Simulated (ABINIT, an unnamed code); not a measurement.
Given: the input of a run of the unnamed code on TePd. Atoms were shifted at random by some hundredths of an Å from the given cell, which wasn't relaxed again for these runs. The cell comes from a database or a generator and needn't be the stable form of this composition.

The input input.yaml:

```yaml
crystal:
  lattice:
    - [0.0, 3.31059896, 3.31059896]
    - [3.31059896, 0.0, 3.31059896]
    - [3.31059896, 3.31059896, 0.0]
  atoms:
    - { symbol: Pd, position: [0.002246, -0.000285, 0.00133] }
    - { symbol: Te, position: [0.243337, 0.242743, 0.264559] }
hamiltonian:
  xc: pbe
  pseudopotentials: { kind: paw, paw: { folder: soft_1 } }
kpoints:
  mp_grid: { grid: [7, 7, 7] }
scf:
  occupations: { method: fermi_dirac, width: 0.05 }
output:
  forces: true
  stress: true
  eigenvalues: true
```

Potentials or basis: unnamed-code PAW soft_1.

The run is started by

```sh
$ dft run input.yaml --threads 1 --pin off --max-ram 3584MiB --backend cpu --events-out ev --progress --plain --runs-dir out
```

Question: Translate it to ABINIT 10.8.3 (patched build). Potentials or basis there: JTH PAW PBE v2.0, cutoff 599 eV.

Answer: As run (cutoffs and basis follow the program's own potentials, and thresholds, step limits or extra output files can differ):

The input run.abi:

```
# Pseudopotentials
pp_dirpath "./"
pseudos "Pd.GGA_PBE-JTH.xml, Te.GGA_PBE-JTH.xml"

# Structure
acell 8.8474973078 8.8474973078 8.8474973078
rprim
     0.0000000000     0.7071067812     0.7071067812
     0.7071067812     0.0000000000     0.7071067812
     0.7071067812     0.7071067812     0.0000000000
ntypat 2
znucl 46 52
natom 2
typat 1 2
xcart
     0.0034595759     0.0118387019     0.0064920846
     1.6794734736     1.6814399694     1.6092159425 Angstrom
chkprim 0
chksymtnons 0
tolsym 1.0e-6

# Plane-wave basis
ecut 598.650497 eV
pawecutdg 44.0
pawxcdev 0

# k points
kptopt 1
ngkpt 7 7 7
nshiftk 1
shiftk 0.0 0.0 0.0

# Exchange and correlation
ixc 11

# Bands and occupations
nband 16
occopt 3
tsmear 0.05 eV

# SCF cycle
nstep 100
tolvrs 1.0e-9

# Output
iomode 3
prtwf 0
prtden 0
prteig 0
prtebands 0
enunit 2
```

Potentials or basis: JTH PAW PBE v2.0.

Launch:

```sh
$ abinit run.abi > log 2>&1
```

Both were run:

|  | unnamed code | ABINIT |
| --- | --- | --- |
| Pressure | -9.0 GPa | -8.7 GPa |
| Largest force | 0.089 eV/Å | 0.099 eV/Å |
| Energy over the undisturbed cell | 1.1 meV/atom | 1.3 meV/atom |

The unnamed code's pressure holds a Pulay term of +0.02 GPa for its cutoff of 420 eV, which the other run lacks.

The potentials hold 34 and 24 valence electrons a cell.

Where the unnamed code's input types no cutoff or centring, it takes its own default and a Γ-centred mesh.

Pressure is positive in compression.

Wall time with 2 atoms in the input: PBE single point in the unnamed code, 22 s on one thread of Intel Xeon at 2.3 GHz. Time covers all that its run computed. The hosts were shared with other jobs. The unnamed code was a development build.
